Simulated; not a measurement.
# AlIn2N3: the band gap up the ladder of functionals

The task here is to estimate one member of a computed series from the others.

The runs shown are made with an electronic-structure code. PAW datasets, plane waves. Spin-unpolarised throughout. Whether this structure exists isn't addressed.

**The structure to begin with**

The cell was relaxed beforehand with r2SCAN.

The symmetry is P3m1 (No. 156, trigonal); a = 3.379 Å, c = 8.384 Å in the conventional setting, 13.82 Å³ an atom. Around Al lie 4 N at 1.86–2.02 Å; around In lie 4 N at 2.12–2.19 Å; around In lie 4 N at 2.12–2.14 Å; around N lie 3 Al at 2.02 Å and 1 In at 2.19 Å; around N lie 4 In at 2.12–2.14 Å.

Structure file:

```xyz
6
Lattice="3.3788 0.0000 0.0000 -1.6894 2.9262 0.0000 0.0000 0.0000 8.3838" Properties=species:S:1:pos:R:3 pbc="T T T"
Al    0.0000    0.0000    0.0305
In    1.6894    0.9754    5.6893
In    0.0000    1.9508    2.7150
N     1.6894    0.9754    7.8759
N     0.0000    1.9508    4.8559
N     0.0000    0.0000    1.8888
```

Set-up of the first run:

The input, input.yaml:

```yaml
crystal:
  lattice:
    - [3.3788481174, 0.0, 0.0]
    - [-1.6894240587, 2.9261683052, 0.0]
    - [0.0, 0.0, 8.3837571545]
  atoms:
    - { symbol: Al, position: [0.0, 0.0, 0.0036336455] }
    - { symbol: In, position: [0.6666666667, 0.3333333333, 0.678610649] }
    - { symbol: In, position: [0.3333333333, 0.6666666667, 0.3238371062] }
    - { symbol: "N", position: [0.6666666667, 0.3333333333, 0.9394212928] }
    - { symbol: "N", position: [0.3333333333, 0.6666666667, 0.5792075495] }
    - { symbol: "N", position: [0.0, 0.0, 0.2252897571] }
kpoints:
  mp_grid: { grid: [12, 12, 4] }
  band_path:
    path:
      - [[0.0, 0.0, 0.0], [0.5, 2.150256204139e-17, -1.180898812991e-32], [0.3333333333333, 0.3333333333333, -2.361797625982e-32], [0.0, 0.0, 0.0], [-8.368031297168e-85, -3.845047027028e-49, 0.5], [0.5, 2.150256204139e-17, 0.5], [0.3333333333333, 0.3333333333333, 0.5], [-8.368031297168e-85, -3.845047027028e-49, 0.5]]
      - [[0.5, 2.150256204139e-17, 0.5], [0.5, 2.150256204139e-17, -1.180898812991e-32]]
      - [[0.3333333333333, 0.3333333333333, 0.5], [0.3333333333333, 0.3333333333333, -2.361797625982e-32]]
    npoints: 10
hamiltonian:
  xc: pbe
scf:
  occupations: { method: fermi_dirac, width: 0.02 }
  n_extra_bands: 5
output:
  forces: true
  stress: true
  eigenvalues: true
```

Command:

```console
dft run input.yaml --threads 4 --pin off --max-ram 6451MiB --backend cpu --events-out ev --progress --plain --runs-dir out
```

Steps of the session up to this table: PBE bands along the symmetry lines; Single point with r2SCAN; Single point with HSE06; PBE+SOC at the same geometry; PBE0 at the same geometry.

One of the session's tables, all rows but one given; the rest of the session is left out.

```
  level  gap (eV)
    PBE         ?
 r2SCAN      0.68
  HSE06      1.36
PBE+SOC      0.35
   PBE0      2.02
```

Q: Estimate the row for PBE from the others.

The run gave: gap (eV): 0.36. In the column «gap (eV)» it lies between PBE+SOC (0.35) and r2SCAN (0.68).

Meshes: PBE 12×12×4, r2SCAN 12×12×4, HSE06 6×6×2, PBE+SOC 12×12×4, PBE0 6×6×2

What this shows: The gap runs from 0.35 eV (PBE+SOC) to 2.02 eV (PBE0). Against HSE06, PBE is short by 1.00 eV, at 26 % of it, and r2SCAN 50 %. PBE0 lies 0.66 eV above HSE06, which differs from it by screening the long-range exchange.

Caveats from the session: Warnings in the runs' records: stress exchange threshold loose, stress scf threshold loose.

Time and hardware: 5 timed runs behind this (inputs of 6 atoms) took 6 to 50 s of wall time each (median 35 s), on 4 threads of Arm Neoverse V1. Of these: PBE band structure, 6 s; r2SCAN single point, 12 s; PBE0 single point, 48 s; HSE06 single point, 50 s. The times give a sense of scale, and aren't a controlled comparison. The hosts were shared with other jobs. The program was a development build.
